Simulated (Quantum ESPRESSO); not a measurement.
Runs of Quantum ESPRESSO 7.5 on PtS. Symmetry: P-6m2, No. 187, hexagonal system. Conventional cell: a = 3.529 Å, b = 3.529 Å, c = 3.444 Å, α = 90.00°, β = 90.00°, γ = 120.00°. Pt (site symmetry -6m2) is surrounded by 6 S at 2.67 Å. S (site symmetry -6m2) is surrounded by 6 Pt at 2.67 Å. The cell comes from a database or a generator and needn't be the stable form of this composition.

```tsv
level	form of the LDA correlation	gap on the mesh (eV)	pressure (GPa)	moment (μB)
LDA+U	PW92	none	(b)	0.00
PW91+U	-	none	-11.1	0.00
PBEsol+U	-	none	(a)	0.00
RPBE+U	-	none	-8.8	0.00
revPBE+U	-	none	-9.5	0.00
```

Alike in all rows: task single point; potentials or basis PseudoDojo 0.4.1 SR LDA standard; spin collinear, ferromagnetic start; Pt d U = 6 eV; cell as given; k mesh 6 × 6 × 6; cutoff (eV) 1034; smearing gaussian 0.05 eV.

Q: Estimate the missing entries.

A: (a) -16.8; (b) -18.9.

Caveats: the potentials were made for another functional, which shifts forces and pressure (some runs).

A k mesh can miss the band edges, and the runs leave out spin-orbit coupling on Pt.

A gap of «none» marks a metal or a gap under the smearing width.

Runs at the PBE level aren't shown here.

Wall times with 2 atoms in the input: LDA+U single point, 21 s; revPBE+U single point, 24 s; RPBE+U single point, 24 s; PW91+U single point, 27 s; PBEsol+U single point, 28 s. They ran on 2 MPI ranks of Arm Neoverse V2. This isn't a like-for-like benchmark. The hosts were shared with other jobs, which can slow a run.
